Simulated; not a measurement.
The cell is built from the rocksalt type as a first guess.

GeSe: DFT, PBE, PAW with the program's default frozen-core files, scalar-relativistic.

The relaxation starts from this cell:

```xyz
2
Lattice="0.0000 2.4300 2.4300 2.4300 0.0000 2.4300 2.4300 2.4300 0.0000" Properties=species:S:1:pos:R:3 pbc="T T T"
Ge    0.0000    0.0000    0.0000
Se    2.4300    2.4300    2.4300
```

Output:

```
Engine: dft
Pseudopotentials: kind: paw
Pseudopotential: Ge, paw, valence charge 14, recommended cutoff 420 eV (normal)
Pseudopotential: Se, paw, valence charge 16, recommended cutoff 420 eV (normal)
Functional definition: PBE
  parameter kappa = 0.804
  parameter beta = 0.06672455060314922
  exchange = pbe_x(kappa = kappa, mu = beta*pi^2/3)
  correlation = pbe_c(beta = beta)
Crystal: 2 atoms, lattice volume = 28.699 Å³
Basis set: ecut = 420 eV, 537 PW (Γ), exchange–correlation on 48×48×48 points (8 copies of the dense FFT grid, shifted against one another)
Bands: 19, of which v1, the nominal top of the filled ones, is band 15 counted from 1 (14 counted from 0)
Symmetry: 48 space group operations
Space group: Fm-3m (ITA 225), of the structure as read, at distance tolerance 3.1e-5 Å
k-points: 72 of 1728
Non-local potential: Ge, projectors of the file, l = 0: 2, l = 1: 2, l = 2: 3, l = 3: 1
Non-local potential: Se, projectors of the file, l = 0: 2, l = 1: 2, l = 2: 3, l = 3: 1
PAW form: soft (Blöchl's): semilocal exchange-correlation on the pseudo side does not see the compensation charge
PAW one-centre angular grid: Ge, 590 points (default); XC on 64 Gauss nodes
PAW one-centre angular grid: Se, 590 points (default); XC on 64 Gauss nodes
Initial density: superposition of atomic densities (neutral atoms: chi_scale 0, normalization atom), corrected by the library's trained network
Initial wavefunctions: pseudopotential atomic-orbital guess
Functional: x = pbe(κ = 0.804, μ = 0.2195149727645171), c = pbe(β = 0.06672455060314922)
SCF iter   1: F=—  HF=-9762.121772 eV  |F-HF|=—  |Δ(HF+E_count)|=         —  Δρ=3.15e-3  dr2=2.15e-3  ethr=1.77e-3  ⟨swp⟩=5.1  Hψ=6320  notcnv=0
preconditioner: auto → none  [insulator: Δε(μ)=0.287 eV  Ē_g=21.711 eV  σ=0.080 eV  W_gap=0.61  n_scr=14 (ndim 8)  ℏωp=31.0 eV  f_vac=0.000  D(μ)=0.49/eV (n_scr^D=0)  ε∞_Penn≈3.0]
SCF iter   2: F=—  HF=-9762.120888 eV  |F-HF|=—  |Δ(HF+E_count)|=   8.84e-4  Δρ=1.24e-3  dr2=2.24e-4  ethr=7.18e-6  ⟨swp⟩=2.7  Hψ=3103  notcnv=0
SCF iter   3: F=—  HF=-9762.120917 eV  |F-HF|=—  |Δ(HF+E_count)|=   2.89e-5  Δρ=4.74e-4  dr2=3.39e-5  ethr=7.46e-7  ⟨swp⟩=2.5  Hψ=2467  notcnv=0
SCF iter   4: F=—  HF=-9762.120939 eV  |F-HF|=—  |Δ(HF+E_count)|=   2.16e-5  Δρ=4.87e-5  dr2=3.02e-7  ethr=1.13e-7  ⟨swp⟩=2.0  Hψ=1707  notcnv=0
iter 5 did not close the SCF: its close was put off for the readings that it lacked (scf_convergence_deferred on its scf_iter line)
SCF iter   5: F=-9762.120939 eV  HF=-9762.120939 eV  |F-HF|=9.66e-9  |Δ(HF+E_count)|=   7.51e-7  Δρ=1.23e-5  dr2=3.61e-8  ethr=1.01e-9  ⟨swp⟩=2.0  Hψ=2457  notcnv=0
SCF iter   6: F=-9762.120939 eV  HF=-9762.120939 eV  |F-HF|=5.42e-9  |Δ(HF+E_count)|=   1.87e-8  Δρ=4.70e-6  dr2=2.82e-9  ethr=1.20e-10  ⟨swp⟩=4.9  Hψ=7749  notcnv=0
SCF 1 converged in 6 iterations: F = -9762.120939 eV  dr2 = 2.82e-9
  greatest PAW one-centre occupation: 1.000 electrons in one spin orbital (limit 2), on the Se atom at site 1 (counted from 0), in its partial waves of l = 2
relax step   1: F+E_penalty+E_count = -9762.12093936 eV  Δ(F+E_penalty+E_count) = +0.000e0 eV  max|allowed force component| = 4.076e-29 eV/Å  Δτ_max = 0.0000 Å  P = +66.834 GPa  Ω = 28.699 Å³  (6 SCF iters, dr2 threshold 1.00e-7 eV, accepted)
Crystal: 2 atoms, lattice volume = 33.105 Å³
Basis set: ecut = 420 eV, 645 PW (Γ), exchange–correlation on 48×48×48 points (8 copies of the dense FFT grid, shifted against one another)
Initial density: handed on by an earlier stage of this run
Initial wavefunctions: those handed on with the density
iter 1 solved again at ethr=1.28e-4 eV; its pass at ethr=3.10e-3 eV (dr2=3.83e-2 eV) is discarded
SCF iter   1: F=—  HF=-9763.474730 eV  |F-HF|=—  |Δ(HF+E_count)|=         —  Δρ=9.72e-3  dr2=3.82e-2  ethr=1.28e-4  ⟨swp⟩=1.3  Hψ=8836  notcnv=0
preconditioner: auto → Kerker (q_TF=auto, 2.684 Å⁻¹)  [metal: Δε(μ)=0.128 eV  Ē_g=20.759 eV  σ=0.080 eV  W_gap=0.38  n_scr=14 (ndim 8)  ℏωp=28.9 eV  f_vac=0.002  D(μ)=0.37/eV (n_scr^D=0)]
SCF iter   2: F=—  HF=-9763.471423 eV  |F-HF|=—  |Δ(HF+E_count)|=   3.31e-3  Δρ=6.08e-3  dr2=1.57e-2  ethr=1.27e-4  ⟨swp⟩=2.0  Hψ=1585  notcnv=0
SCF iter   3: F=—  HF=-9763.469956 eV  |F-HF|=—  |Δ(HF+E_count)|=   1.47e-3  Δρ=1.60e-3  dr2=9.10e-4  ethr=5.22e-5  ⟨swp⟩=2.1  Hψ=1969  notcnv=0
SCF iter   4: F=—  HF=-9763.469885 eV  |F-HF|=—  |Δ(HF+E_count)|=   7.01e-5  Δρ=8.23e-4  dr2=2.74e-4  ethr=3.03e-6  ⟨swp⟩=2.0  Hψ=2347  notcnv=0
SCF iter   5: F=—  HF=-9763.469955 eV  |F-HF|=—  |Δ(HF+E_count)|=   6.92e-5  Δρ=2.45e-4  dr2=2.34e-5  ethr=9.12e-7  ⟨swp⟩=2.0  Hψ=2450  notcnv=0
SCF iter   6: F=—  HF=-9763.469941 eV  |F-HF|=—  |Δ(HF+E_count)|=   1.41e-5  Δρ=1.11e-4  dr2=3.26e-6  ethr=7.79e-8  ⟨swp⟩=2.0  Hψ=2453  notcnv=0
SCF iter   7: F=—  HF=-9763.469943 eV  |F-HF|=—  |Δ(HF+E_count)|=   2.00e-6  Δρ=3.15e-5  dr2=3.63e-7  ethr=1.09e-8  ⟨swp⟩=2.0  Hψ=2102  notcnv=0
SCF iter   8: F=-9763.469942 eV  HF=-9763.469942 eV  |F-HF|=6.82e-9  |Δ(HF+E_count)|=   1.00e-7  Δρ=5.29e-6  dr2=4.57e-9  ethr=6.67e-10  ⟨swp⟩=8.8  Hψ=10570  notcnv=0
SCF 2 converged in 8 iterations: F = -9763.469942 eV  dr2 = 4.57e-9
  Residual-converged pass: ⟨swp⟩=1.0  Hψ=1656  notcnv=0  max |occ|·‖R‖ = 7.0e-9 eV (tolerance 1.0e-8 eV)  dr2=4.57e-9  dr2_onsite=3.98e-10  max |Δocc| = 3.8e-11
relax step   2: F+E_penalty+E_count = -9763.46994244 eV  Δ(F+E_penalty+E_count) = -1.349e0 eV  max|allowed force component| = 5.095e-30 eV/Å  Δτ_max = 0.0000 Å  P = +34.464 GPa  Ω = 33.105 Å³  energy of the carried Pulay correction = -1.057e-3 eV  (8 SCF iters, dr2 threshold 2.00e-7 eV, accepted)
Crystal: 2 atoms, lattice volume = 37.939 Å³
Basis set: ecut = 420 eV, 725 PW (Γ), exchange–correlation on 48×48×48 points (8 copies of the dense FFT grid, shifted against one another)
iter 1 solved again at ethr=1.42e-4 eV; its pass at ethr=3.10e-3 eV (dr2=4.25e-2 eV) is discarded
SCF iter   1: F=—  HF=-9764.190998 eV  |F-HF|=—  |Δ(HF+E_count)|=         —  Δρ=8.37e-3  dr2=4.20e-2  ethr=1.42e-4  ⟨swp⟩=1.5  Hψ=9281  notcnv=0
preconditioner: auto → none  [insulator: Δε(μ)=0.420 eV  Ē_g=20.086 eV  σ=0.080 eV  W_gap=0.85  n_scr=14 (ndim 8)  ℏωp=27.0 eV  f_vac=0.006  D(μ)=0.07/eV (n_scr^D=0)  ε∞_Penn≈2.8]
SCF iter   2: F=—  HF=-9764.182846 eV  |F-HF|=—  |Δ(HF+E_count)|=   8.15e-3  Δρ=4.11e-3  dr2=9.70e-3  ethr=1.40e-4  ⟨swp⟩=2.7  Hψ=2311  notcnv=0
SCF iter   3: F=—  HF=-9764.181544 eV  |F-HF|=—  |Δ(HF+E_count)|=   1.30e-3  Δρ=9.24e-4  dr2=2.44e-4  ethr=3.23e-5  ⟨swp⟩=2.6  Hψ=2293  notcnv=0
SCF iter   4: F=—  HF=-9764.181322 eV  |F-HF|=—  |Δ(HF+E_count)|=   2.22e-4  Δρ=2.35e-4  dr2=9.15e-6  ethr=8.13e-7  ⟨swp⟩=2.0  Hψ=2448  notcnv=0
SCF iter   5: F=—  HF=-9764.181306 eV  |F-HF|=—  |Δ(HF+E_count)|=   1.63e-5  Δρ=4.19e-5  dr2=4.27e-7  ethr=3.05e-8  ⟨swp⟩=2.0  Hψ=2463  notcnv=0
[...]
SCF 6 converged in 4 iterations: F = -9764.418394 eV  dr2 = 8.53e-9
relax step   6: F+E_penalty+E_count = -9764.41839401 eV  Δ(F+E_penalty+E_count) = -2.767e-5 eV  max|allowed force component| = 2.183e-29 eV/Å  Δτ_max = 0.0000 Å  P = +0.001 GPa  Ω = 43.614 Å³  energy of the carried Pulay correction = -3.066e-3 eV  (4 SCF iters, dr2 threshold 6.78e-8 eV, accepted)
Basis set: ecut = 420 eV, 869 PW (Γ), exchange–correlation on 54×54×54 points (8 copies of the dense FFT grid, shifted against one another)
Initial wavefunctions: pseudopotential atomic-orbital guess (no wavefunctions were taken with the density)
iter 1 solved again at ethr=3.06e-6 eV; its pass at ethr=3.10e-3 eV (dr2=9.18e-4 eV) is discarded
SCF iter   1: F=—  HF=-9764.368152 eV  |F-HF|=—  |Δ(HF+E_count)|=         —  Δρ=7.56e-3  dr2=8.71e-4  ethr=3.06e-6  ⟨swp⟩=2.0  Hψ=8696  notcnv=0
preconditioner: auto → Kerker (q_TF=auto, 2.563 Å⁻¹)  [metal: Δε(μ)=0.165 eV  Ē_g=10.230 eV  σ=0.080 eV  W_gap=0.46  n_scr=14 (ndim 8)  ℏωp=17.8 eV  f_vac=0.013  D(μ)=0.04/eV (n_scr^D=0)]
SCF iter   2: F=—  HF=-9764.447698 eV  |F-HF|=—  |Δ(HF+E_count)|=   7.95e-2  Δρ=3.96e-3  dr2=3.85e-4  ethr=2.90e-6  ⟨swp⟩=2.0  Hψ=2690  notcnv=0
preconditioner: auto → none  [insulator: Δε(μ)=0.186 eV  Ē_g=19.633 eV  σ=0.080 eV  W_gap=0.51  n_scr=14 (ndim 8)  ℏωp=25.1 eV  f_vac=0.009  D(μ)=0.04/eV (n_scr^D=0)  ε∞_Penn≈2.6]
SCF iter   3: F=—  HF=-9764.472406 eV  |F-HF|=—  |Δ(HF+E_count)|=   2.47e-2  Δρ=1.57e-3  dr2=4.42e-5  ethr=1.28e-6  ⟨swp⟩=2.2  Hψ=1969  notcnv=0
SCF iter   4: F=—  HF=-9764.477526 eV  |F-HF|=—  |Δ(HF+E_count)|=   5.12e-3  Δρ=7.04e-5  dr2=1.75e-6  ethr=1.47e-7  ⟨swp⟩=2.0  Hψ=2094  notcnv=0
SCF iter   5: F=—  HF=-9764.477527 eV  |F-HF|=—  |Δ(HF+E_count)|=   9.41e-7  Δρ=3.45e-5  dr2=1.92e-7  ethr=5.85e-9  ⟨swp⟩=3.0  Hψ=2245  notcnv=0
SCF iter   6: F=—  HF=-9764.477528 eV  |F-HF|=—  |Δ(HF+E_count)|=   1.48e-6  Δρ=4.49e-6  dr2=4.07e-9  ethr=6.39e-10  ⟨swp⟩=2.9  Hψ=2431  notcnv=0
SCF iter   7: F=—  HF=-9764.477528 eV  |F-HF|=—  |Δ(HF+E_count)|=   1.66e-8  Δρ=1.72e-6  dr2=1.32e-9  ethr=1.36e-11  ⟨swp⟩=2.0  Hψ=2458  notcnv=0
SCF iter   8: F=-9764.477528 eV  HF=-9764.477528 eV  |F-HF|=0.00e0  |Δ(HF+E_count)|=   2.19e-9  Δρ=8.18e-8  dr2=2.02e-12  ethr=1.00e-12  ⟨swp⟩=4.0  Hψ=6415  notcnv=0
SCF 7 converged in 8 iterations: F = -9764.477528 eV  dr2 = 2.02e-12
relax step   7: F+E_penalty+E_count = -9764.47752844 eV  Δ(F+E_penalty+E_count) = -5.913e-2 eV  max|allowed force component| = 8.152e-30 eV/Å  Δτ_max = 0.0000 Å  P = +2.521 GPa  Ω = 43.614 Å³  stress off target by 2.52e0 GPa  SCF on the basis re-selected at this cell (its energy is not comparable with the rows above)  (8 SCF iters)
basis re-selected at this cell: Δ(F+E_penalty+E_count) = -5.913e-2 eV, ΔP = +2.520 GPa vs the last step (what re-selecting the basis moved, of the pressure what is left beyond the Pulay correction that the steps carried, after the strain that the cell walked since its last selection, with what the two solves' SCF thresholds leave and, on support functions, any second-order correction that the steps lacked; it is no measure of the basis error at this ecutwfc). The dense FFT grid was sized anew with the basis: this SCF ran on 27×27×27 points, the steps before it on 24×24×24, so part of this shift can come from that change (see relax.cell in the input reference). This SCF's stress stands 2.52e0 GPa from its target on what of the cell is left free (relax.cell.stress_tol is 5.00e-2 GPa) and its largest allowed force component is 8.15e-30 eV/Å (relax.f_tol is 5.00e-3 eV/Å): not within both, so this SCF does not close the relaxation
Crystal: 2 atoms, lattice volume = 44.849 Å³
Basis set: ecut = 420 eV, 893 PW (Γ), exchange–correlation on 54×54×54 points (8 copies of the dense FFT grid, shifted against one another)
iter 1 solved again at ethr=6.31e-6 eV; its pass at ethr=3.10e-3 eV (dr2=1.89e-3 eV) is discarded
SCF iter   1: F=—  HF=-9764.490284 eV  |F-HF|=—  |Δ(HF+E_count)|=         —  Δρ=1.41e-3  dr2=1.84e-3  ethr=6.31e-6  ⟨swp⟩=1.8  Hψ=7602  notcnv=0
preconditioner: auto → Kerker (q_TF=auto, 2.551 Å⁻¹)  [metal: Δε(μ)=0.089 eV  Ē_g=10.069 eV  σ=0.080 eV  W_gap=0.27  n_scr=14 (ndim 8)  ℏωp=17.5 eV  f_vac=0.013  D(μ)=0.04/eV (n_scr^D=0)]
SCF iter   2: F=—  HF=-9764.489928 eV  |F-HF|=—  |Δ(HF+E_count)|=   3.56e-4  Δρ=7.74e-4  dr2=5.61e-4  ethr=6.12e-6  ⟨swp⟩=1.1  Hψ=1377  notcnv=0
SCF iter   3: F=—  HF=-9764.489791 eV  |F-HF|=—  |Δ(HF+E_count)|=   1.37e-4  Δρ=3.20e-4  dr2=6.42e-5  ethr=1.87e-6  ⟨swp⟩=2.9  Hψ=2429  notcnv=0
SCF iter   4: F=—  HF=-9764.489774 eV  |F-HF|=—  |Δ(HF+E_count)|=   1.65e-5  Δρ=1.52e-4  dr2=1.51e-5  ethr=2.14e-7  ⟨swp⟩=2.1  Hψ=2149  notcnv=0
SCF iter   5: F=—  HF=-9764.489777 eV  |F-HF|=—  |Δ(HF+E_count)|=   2.81e-6  Δρ=4.25e-5  dr2=1.12e-6  ethr=5.04e-8  ⟨swp⟩=3.0  Hψ=2443  notcnv=0
SCF iter   6: F=—  HF=-9764.489778 eV  |F-HF|=—  |Δ(HF+E_count)|=   6.23e-7  Δρ=2.10e-5  dr2=1.25e-7  ethr=6.67e-10  ⟨swp⟩=8.1  Hψ=10586  notcnv=0
SCF iter   7: F=-9764.489778 eV  HF=-9764.489778 eV  |F-HF|=1.50e-8  |Δ(HF+E_count)|=   8.26e-8  Δρ=4.79e-6  dr2=7.30e-9  ethr=4.18e-10  ⟨swp⟩=7.4  Hψ=8526  notcnv=0
SCF 8 converged in 7 iterations: F = -9764.489778 eV  dr2 = 7.30e-9
relax step   8: F+E_penalty+E_count = -9764.48977789 eV  Δ(F+E_penalty+E_count) = -1.225e-2 eV  max|allowed force component| = 3.714e-30 eV/Å  Δτ_max = 0.0000 Å  P = +0.738 GPa  Ω = 44.849 Å³  energy of the carried Pulay correction = -1.562e-4 eV  (7 SCF iters, dr2 threshold 2.00e-7 eV, accepted)
Crystal: 2 atoms, lattice volume = 45.395 Å³
iter 1 solved again at ethr=1.33e-6 eV; its pass at ethr=3.10e-3 eV (dr2=3.98e-4 eV) is discarded
SCF iter   1: F=—  HF=-9764.491074 eV  |F-HF|=—  |Δ(HF+E_count)|=         —  Δρ=6.02e-4  dr2=3.43e-4  ethr=1.33e-6  ⟨swp⟩=2.0  Hψ=7289  notcnv=0
preconditioner: auto → Kerker (q_TF=auto, 2.546 Å⁻¹)  [metal: Δε(μ)=0.053 eV  Ē_g=9.996 eV  σ=0.080 eV  W_gap=0.16  n_scr=14 (ndim 8)  ℏωp=17.4 eV  f_vac=0.014  D(μ)=0.04/eV (n_scr^D=0)]
SCF iter   2: F=—  HF=-9764.491005 eV  |F-HF|=—  |Δ(HF+E_count)|=   6.86e-5  Δρ=3.30e-4  dr2=1.05e-4  ethr=1.14e-6  ⟨swp⟩=1.1  Hψ=1374  notcnv=0
SCF iter   3: F=—  HF=-9764.490985 eV  |F-HF|=—  |Δ(HF+E_count)|=   2.04e-5  Δρ=1.20e-4  dr2=9.76e-6  ethr=3.51e-7  ⟨swp⟩=3.0  Hψ=2419  notcnv=0
SCF iter   4: F=—  HF=-9764.490982 eV  |F-HF|=—  |Δ(HF+E_count)|=   2.31e-6  Δρ=6.09e-5  dr2=2.54e-6  ethr=3.25e-8  ⟨swp⟩=2.0  Hψ=2436  notcnv=0
SCF iter   5: F=-9764.490983 eV  HF=-9764.490983 eV  |F-HF|=9.82e-8  |Δ(HF+E_count)|=   5.08e-7  Δρ=1.70e-5  dr2=1.86e-7  ethr=6.67e-10  ⟨swp⟩=5.9  Hψ=8636  notcnv=0
SCF 9 converged in 5 iterations: F = -9764.490983 eV  dr2 = 1.86e-7
relax step   9: F+E_penalty+E_count = -9764.49098294 eV  Δ(F+E_penalty+E_count) = -1.205e-3 eV  max|allowed force component| = 1.183e-30 eV/Å  Δτ_max = 0.0000 Å  P = +0.027 GPa  Ω = 45.395 Å³  energy of the carried Pulay correction = -2.435e-4 eV  (5 SCF iters, dr2 threshold 2.00e-7 eV, accepted)
iter 1 solved again at ethr=1.17e-7 eV; its pass at ethr=3.10e-3 eV (dr2=3.50e-5 eV) is discarded
SCF iter   1: F=—  HF=-9764.482402 eV  |F-HF|=—  |Δ(HF+E_count)|=         —  Δρ=1.11e-3  dr2=1.49e-5  ethr=1.17e-7  ⟨swp⟩=2.9  Hψ=9246  notcnv=0
preconditioner: auto → Kerker (q_TF=auto, 2.546 Å⁻¹)  [metal: Δε(μ)=0.053 eV  Ē_g=9.995 eV  σ=0.080 eV  W_gap=0.16  n_scr=14 (ndim 8)  ℏωp=17.4 eV  f_vac=0.009  D(μ)=0.04/eV (n_scr^D=0)]
SCF iter   2: F=—  HF=-9764.488988 eV  |F-HF|=—  |Δ(HF+E_count)|=   6.59e-3  Δρ=5.62e-4  dr2=3.19e-6  ethr=4.97e-8  ⟨swp⟩=2.0  Hψ=1737  notcnv=0
SCF iter   3: F=—  HF=-9764.491068 eV  |F-HF|=—  |Δ(HF+E_count)|=   2.08e-3  Δρ=1.17e-4  dr2=4.10e-7  ethr=1.06e-8  ⟨swp⟩=2.1  Hψ=1773  notcnv=0
SCF iter   4: F=—  HF=-9764.491154 eV  |F-HF|=—  |Δ(HF+E_count)|=   8.65e-5  Δρ=2.02e-5  dr2=1.35e-7  ethr=1.37e-9  ⟨swp⟩=2.0  Hψ=2423  notcnv=0
SCF iter   5: F=—  HF=-9764.491156 eV  |F-HF|=—  |Δ(HF+E_count)|=   1.44e-6  Δρ=7.55e-6  dr2=4.18e-8  ethr=4.51e-10  ⟨swp⟩=2.0  Hψ=2431  notcnv=0
SCF iter   6: F=—  HF=-9764.491156 eV  |F-HF|=—  |Δ(HF+E_count)|=   4.83e-8  Δρ=1.94e-6  dr2=1.83e-9  ethr=1.39e-10  ⟨swp⟩=2.0  Hψ=1735  notcnv=0
SCF iter   7: F=—  HF=-9764.491156 eV  |F-HF|=—  |Δ(HF+E_count)|=   1.47e-9  Δρ=7.80e-7  dr2=2.23e-10  ethr=6.11e-12  ⟨swp⟩=2.0  Hψ=2448  notcnv=0
SCF iter   8: F=-9764.491156 eV  HF=-9764.491156 eV  |F-HF|=0.00e0  |Δ(HF+E_count)|=  2.07e-10  Δρ=8.33e-8  dr2=1.13e-12  ethr=1.00e-12  ⟨swp⟩=4.0  Hψ=6147  notcnv=0
SCF 10 converged in 8 iterations: F = -9764.491156 eV  dr2 = 1.13e-12
relax step  10: F+E_penalty+E_count = -9764.49115575 eV  Δ(F+E_penalty+E_count) = -1.728e-4 eV  max|allowed force component| = 9.039e-32 eV/Å  Δτ_max = 0.0000 Å  P = +0.015 GPa  Ω = 45.395 Å³  stress off target by 1.53e-2 GPa  SCF on the basis re-selected at this cell (its energy is not comparable with the rows above)  (8 SCF iters)
basis re-selected at this cell: Δ(F+E_penalty+E_count) = -1.728e-4 eV, ΔP = -0.012 GPa vs the last step (what re-selecting the basis moved, of the pressure what is left beyond the Pulay correction that the steps carried, after the strain that the cell walked since its last selection, with what the two solves' SCF thresholds leave and, on support functions, any second-order correction that the steps lacked; it is no measure of the basis error at this ecutwfc). This SCF's stress stands 1.53e-2 GPa from its target on what of the cell is left free (relax.cell.stress_tol is 5.00e-2 GPa) and its largest allowed force component is 9.04e-32 eV/Å (relax.f_tol is 5.00e-3 eV/Å): within both
SCF converged after 8 iterations
Free energy (F): -9764.491156 eV
Harris-Foulkes:  -9764.491156 eV  (|F-HF|=0.00e0)
Internal energy: -9764.490243 eV  (E = F + TS)
E sigma→0 (E₀):  -9764.490699 eV
Entropy (-TS):   -0.000913 eV (-0.456 meV/atom)
Fermi energy:    9.369319 eV
--- Per-component energies (eV) ---
  E_band       = -513.600500
  E_kinetic    = 226.824863
  E_local      = -4584.526037  (includes V_loc(G=0)·N_el)
  E_nonlocal   = -182.300328
  E_hartree    = 2135.837102
  E_xc         = -179.326839
  E_vxc        = -161.936092  (∫ρ·V_xc dr)
  E_paw        = -3925.378734  (= ΣΔE_a)
  E_vpaw       = -83.336837  (= ΣTr[D̂ρ^β])
  E_aug_tail   = -0.000265  (compensation charges beyond the density's cutoff)
  E_ewald      = -3255.620005
  E_smearing   = -0.000913  (= −TS)
  E_closure    = -0.000000  (closes the sum)
  Σ components = -9764.491156   (vs F -9764.491156, Δ=0.00e0)
--- Forces (eV/Å), atoms counted from 1 ---
  atom   1  Ge    -0.00000000     0.00000000     0.00000000
  atom   2  Se    -0.00000000     0.00000000     0.00000000
  max |Σ_I F_I| component: 4.77e-31 eV/Å
--- Stress (GPa, compression-positive) ---
        0.015263      -0.000000      -0.000000
       -0.000000       0.015263      -0.000000
       -0.000000      -0.000000       0.015263
  P = ⅓ Tr σ = 0.0153 GPa (0.153 kbar)
--- Band table (eV; the first three rows and the last of 72) ---
  k-point 0: bands = ["-38.6852", "-38.6852", "-38.6838", "-38.6838", "-38.6838", "-15.8417", "-15.8417", "-15.8404", "-15.8404", "-15.8404", "-5.4099", "3.7188", "7.0591", "7.0591", "7.0591", "13.3141", "13.3141", "13.3141", "15.3534"]
  k-point 1: bands = ["-38.6852", "-38.6852", "-38.6838", "-38.6838", "-38.6838", "-15.8418", "-15.8418", "-15.8403", "-15.8401", "-15.8401", "-5.3434", "3.3889", "7.0632", "7.0632", "7.2786", "12.9295", "12.9295", "12.9451", "15.3387"]
  k-point 2: bands = ["-38.6852", "-38.6852", "-38.6837", "-38.6837", "-38.6837", "-15.8423", "-15.8423", "-15.8401", "-15.8394", "-15.8394", "-5.1493", "2.6194", "7.0811", "7.0811", "7.7314", "12.1327", "12.1327", "12.1590", "15.4361"]
  k-point 71: bands = ["-38.6853", "-38.6851", "-38.6836", "-38.6836", "-38.6834", "-15.8479", "-15.8414", "-15.8384", "-15.8384", "-15.8341", "-3.6115", "1.0343", "3.9789", "3.9789", "8.3755", "10.4242", "14.7701", "14.7701", "16.4828"]
--- Relaxed structure (8 steps of the walk, 8 accepted, 2 SCFs on fresh bases) ---
  F+E_penalty+E_count = -9764.49115575 eV   max|allowed force component| = 9.039e-32 eV/Å   (the final SCF, on the basis selected at the relaxed cell)
  cell:  # Å, volume = 45.3950 Å³
    - [1.8534415940030013e-33, 2.8313445079924544, 2.8313445079924544]
    - [2.8313445079924544, 1.6129782021940053e-33, 2.8313445079924544]
    - [2.8313445079924544, 2.8313445079924544, 4.2816793214603e-33]
  atoms:
    - { symbol: Ge, position: [-1.056731141961973e-33, 1.5850967129429667e-33, 1.2680773703543746e-33] }
    - { symbol: Se, position: [0.5, 0.5, 0.5] }
```

Run time: the run behind this (2 atoms in its input) needed 33 s of wall time on one thread (processor not recorded). The command was `dft run input.yaml --threads 1 --pin off --max-ram 2048MiB --backend cpu --events-out ev --progress --plain --runs-dir out`. The program was a development build.
